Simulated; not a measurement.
**What DFT gives for LaAsRh**

```
As Rh La
1.0
    -2.15837    2.06997    7.52521
     4.30915    0.00334   -0.00306
     0.00669    8.66222   -0.10521
As Rh La
4 4 4
Direct
  0.03517 0.03551 0.98252
  0.00216 0.00732 0.50120
  0.49691 0.22566 0.63154
  0.49786 0.26848 0.13545
  0.35436 0.18563 0.93201
  0.31718 0.16714 0.39799
  0.81373 0.36480 0.53490
  0.82444 0.40858 0.03574
  0.16513 0.59079 0.19071
  0.16101 0.55138 0.71354
  0.67311 0.81043 0.83802
  0.66873 0.82713 0.32758
```

Method: r2SCAN, no spin polarisation; PAW, plane waves to 500 eV, 3×4×2 (shifted by 0, 0.5, 0.5 steps) mesh, fermi-dirac occupations (width 0.1 eV), atoms fixed.

Problem. What happens at the Fermi level?

Solution. It is a metal, with about 6.8 states/eV a cell as the mean within 0.25 eV of the Fermi level, mostly Rh d (38 %), As p (26 %) and La d (25 %).

Problem. What is the formation energy?

Solution. -1.18 eV an atom against the elements' usual phases (free molecules for gases, crystals otherwise, with no correction for O₂ or N₂), so it is bound against them; other compounds may still compete. Relaxing would lower it.

Problem. Where is the largest force?

Solution. The largest is on As1: 1.79 eV/Å, components (-0.59, -0.14, -1.69). It makes 160° with the line to a nearest neighbour, Rh5 at 2.42 Å, pointing away from it.

Problem. What do density and ELF say about some of the short contacts?

Solution. As–Rh at 2.32 Å: least valence density 0.68 e/Å³ and ELF 0.45 there. La–As at 3.00 Å: least valence density 0.23 e/Å³ and ELF 0.20 there. La–Rh at 3.09 Å: least valence density 0.22 e/Å³ and ELF 0.19 there. Both are smooth PAW fields, read partly inside the augmentation spheres.

Origin: a strained cell with displaced atoms, so it need not be a known compound. Caveats: the k mesh is coarse if the cell is a metal; atoms or cell far from equilibrium; f levels without a U or exact exchange are poorly placed.

Timing: the run behind this (12 atoms in its input) needed 2.5 min of wall time on 2 threads (processor not recorded). The program was a development build.
